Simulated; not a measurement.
# Zn started on an Al site next to Al started in the widest void in zincblende AlN, 65 atoms, charge +2

All numbers come from an electronic-structure code (PAW, plane waves, no spin–orbit coupling) at the single k point (¼, ¼, ¼) without its symmetry partners. The atoms were relaxed with PBEsol in a fixed cell; other functionals are single points on those atoms unless said otherwise. The valence top and gap of the host come from its small cell on a dense mesh, with the band extrema sought between the mesh points, lined up by the mean potential, PBEsol gap 3.19 eV, HSE06 gap 4.55 eV, r²SCAN gap 3.94 eV. The charge correction uses an assumed dielectric constant of 8.5.

Cell: a = 8.755 Å, b = 8.755 Å, c = 8.755 Å, α = 90.00°, β = 90.00°, γ = 90.00°.

Nearest atoms after relaxation, from the placed atom (for vacancies from the middle of the vacant sites): N at 1.79 Å, Al at 2.15 Å, N at 2.16 Å, N at 2.16 Å, N at 2.17 Å, Al at 2.78 Å, Al at 2.78 Å, Al at 2.79 Å.

Chemical potentials μ are those of reference phases of the elements at zero temperature by the same functional (the usual solids, diamond for C, grey Sn, and the molecules H2, N2, O2, F2, Cl2, Br2 and S8).

```
functional  E(defect) − E(host) − Σ nμ + q·E_VBM (eV)  monopole (eV)  alignment (eV)  formation energy at E_F = VBM (eV)  moment (μB)              wall time, shared host
    PBEsol                                       1.74           1.10            0.27                                3.11  0 (no spin)  8.1 s on NVIDIA GB300 (relaxation)
     HSE06                                       0.53           1.10            0.29                                1.92  0 (no spin)                13 s on NVIDIA GB300
    r²SCAN                                       1.83           1.10            0.28                                3.21  0 (no spin)               4.3 s on NVIDIA GB300
```

**Question.** How does the monopole term follow by hand for this cubic cell?

**Answer.** q²·α·e²/(4πε₀)/(2εL) with the Madelung constant α = 2.837 and e²/4πε₀ = 14.40 eV·Å: 4 × 2.837 × 14.40 / (2 × 8.5 × 8.755) = 1.10 eV.

HSE06 one-electron levels near the gap (the ten most localised at most), from the host's valence top, not corrected for the charge's images:

```tsv
level (eV)	spin	filling	atoms sharing it	element of the atom with most weight
-0.27	both	2.00	34.0	spread
-0.27	both	2.00	34.0	spread
-0.08	both	2.00	35.1	spread
-0.04	both	2.00	31.6	spread
-0.04	both	2.00	31.8	spread
-0.03	both	2.00	11.7	N
0.08	both	2.00	37.5	spread
0.08	both	2.00	37.5	spread
```

r²SCAN one-electron levels near the gap (the ten most localised at most), from the host's valence top, not corrected for the charge's images:

| level (eV) | spin | filling | atoms sharing it | element of the atom with most weight |
| --- | --- | --- | --- | --- |
| -0.24 | both | 2.00 | 32.7 | spread |
| -0.24 | both | 2.00 | 32.8 | spread |
| -0.06 | both | 2.00 | 34.9 | spread |
| -0.01 | both | 2.00 | 13.4 | N |
| -0.01 | both | 2.00 | 28.1 | spread |
| -0.01 | both | 2.00 | 30.4 | spread |
| 0.11 | both | 2.00 | 37.2 | spread |
| 0.11 | both | 2.00 | 37.2 | spread |

All elements are taken at their own reference at once; growth conditions shift these energies, within the limits that competing phases set.

One k point and a cell of this size can leave errors of several tenths of an eV in such numbers.
